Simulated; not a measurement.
Computed with DFT PBE, scalar-relativistic, plane waves, PAW. All cells share a 420 eV cutoff and Γ-centred k meshes spaced at most about 0.3 Å⁻¹ (about 0.25 or finer for metals, 2π included). No spin polarisation.

Each guess is relaxed in cell and atoms at zero pressure, on a coarse mesh first where it starts far from rest and then on a converged one. The steps can't lower the symmetry of the start, but it can rise. Energies are static (0 K, no zero-point motion).

Two unrelaxed guesses for Ga₃SbN₂:

A.

```cif
data_structure
_symmetry_space_group_name_H-M 'P6/mmm'
_symmetry_Int_Tables_number 191
_cell_length_a 4.3786
_cell_length_b 4.3786
_cell_length_c 6.7341
_cell_angle_alpha 90.000
_cell_angle_beta 90.000
_cell_angle_gamma 120.000
_cell_volume 111.81
loop_
_atom_site_label
_atom_site_type_symbol
_atom_site_symmetry_multiplicity
_atom_site_Wyckoff_symbol
_atom_site_fract_x
_atom_site_fract_y
_atom_site_fract_z
_atom_site_occupancy
Ga1 Ga 3 f 0.50000 0.00000 0.00000 1
Sb1 Sb 1 b 0.00000 0.00000 0.50000 1
N1 N 2 e 0.00000 0.00000 0.27593 1
```

B.

```cif
data_structure
_symmetry_space_group_name_H-M 'P6/mmm'
_symmetry_Int_Tables_number 191
_cell_length_a 4.1075
_cell_length_b 4.1075
_cell_length_c 8.8507
_cell_angle_alpha 90.000
_cell_angle_beta 90.000
_cell_angle_gamma 120.000
_cell_volume 129.32
loop_
_atom_site_label
_atom_site_type_symbol
_atom_site_symmetry_multiplicity
_atom_site_Wyckoff_symbol
_atom_site_fract_x
_atom_site_fract_y
_atom_site_fract_z
_atom_site_occupancy
Ga1 Ga 3 g 0.50000 0.00000 0.50000 1
Sb1 Sb 1 a 0.00000 0.00000 0.00000 1
N1 N 2 e 0.00000 0.00000 0.43014 1
```

Problem. Which guess leads to the lower structure, and by how much?

Solution. B ends lower, by 0.47 eV/atom. A: P6/mmm at 18.6 Å³/atom → P6/mmm at 26.7 Å³/atom; B: P6/mmm at 21.6 Å³/atom → P6/mmm at 28.0 Å³/atom. Counting N atoms around Ga and Sb (those within 1.25 times the shortest such distance or 1.15 times the sum of covalent radii, 1.27 where that leaves under three; the shortest distance is added where it exceeds 1.18 times the sum of covalent radii), the end of A and the end of B both have Ga 4 from 3.0 Å, Sb 2. The end of B holds N–N pairs (shortest 1.18 Å); in the end of A the shortest N–N distance is 2.74 Å. End of A. Conventional cell: a = 5.280 Å, c = 6.623 Å. Around Ga lie 4 Ga at 2.64 Å and 4 N at 2.98 Å; Sb is surrounded by 2 N at 1.94 Å; N has 1 Sb at 1.94 Å, 1 N at 2.74 Å and 6 Ga at 2.98 Å. End of B. Conventional cell: a = 5.865 Å, c = 5.648 Å. Ga has 4 Ga at 2.93 Å and 4 N at 2.99 Å; Sb has 2 N at 2.24 Å; N is surrounded by 1 N at 1.18 Å, 1 Sb at 2.24 Å and 6 Ga at 2.99 Å.

Ends held by symmetry can be saddle points. Neither end is the lowest form computed: that has space group P4/mmm (No. 123) and lies 0.43 eV/atom below the better end. Even the lowest of the cells shown lies +0.76 eV/atom against the elements. No dispersion correction is applied, so the spacing and binding between layers, chains or molecules are poorly described (P6/mmm at 28.0 Å³/atom, P6/mmm at 26.7 Å³/atom), and this can change margins and order among such cells. Spin–orbit coupling, which can matter for Sb, is left out. Some structure types and database cells were kept out of the candidates from the start, so a known form may be missing.
